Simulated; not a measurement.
Write the native input for the program that does the following.

```yaml
Task: work function
Functional: PBEsol
Potentials_or_basis: all-electron LAPW, scalar-relativistic
Cutoff: 475 eV (chosen from the basis error)
Basis_error_allowed: 0.002 eV/atom
k_mesh: 12 × 12 × 1
Occupations: fermi-dirac, width 0.05 eV
Spin: no spin polarisation
Boundary_across_the_vacuum: open (a slab, not repeated across the vacuum)
```

BN, a sheet with vacuum:

```
B N
1.0
     2.51206   -0.00423    0.00000
    -1.25237    2.17762    0.00000
     0.00000    0.00000   23.90160
B N
1 1
Direct
  0.99404 0.99457 0.31379
  0.66071 0.32791 0.31379
```

The cell was built by a generator and needn't be a form met in nature.

The input as run:

input.yaml

```yaml
crystal:
  lattice:
    - [2.51206, -0.00423, 0.0]
    - [-1.25237, 2.17762, 0.0]
    - [0.0, 0.0, 23.9016]
  atoms:
    - { symbol: B, position: [0.99404, 0.99457, 0.31379] }
    - { symbol: "N", position: [0.66071, 0.32791, 0.31379] }
  periodic: [true, true, false]
kpoints:
  mp_grid: { grid: [12, 12, 1] }
scf:
  occupations: { method: fermi_dirac, width: 0.05 }
hamiltonian:
  xc: pbesol
  pseudopotentials: { kind: all_electron, lapw: { basis_error: 0.002 } }
output:
  forces: true
  stress: true
  eigenvalues: true
```

Potentials or basis: all-electron LAPW, scalar-relativistic.

Command:

```console
$ dft run input.yaml --threads 4 --pin off --max-ram 12288MiB --backend cpu --events-out ev --progress --plain --runs-dir out
```

Results of the run:

```yaml
Band_gap_on_the_k_mesh: 4.62 eV, direct
Work_function: 3.61 eV
```

Wall time 4.9 s on 4 threads of Arm Neoverse V2 (shared host), peak memory 0.6 GiB.
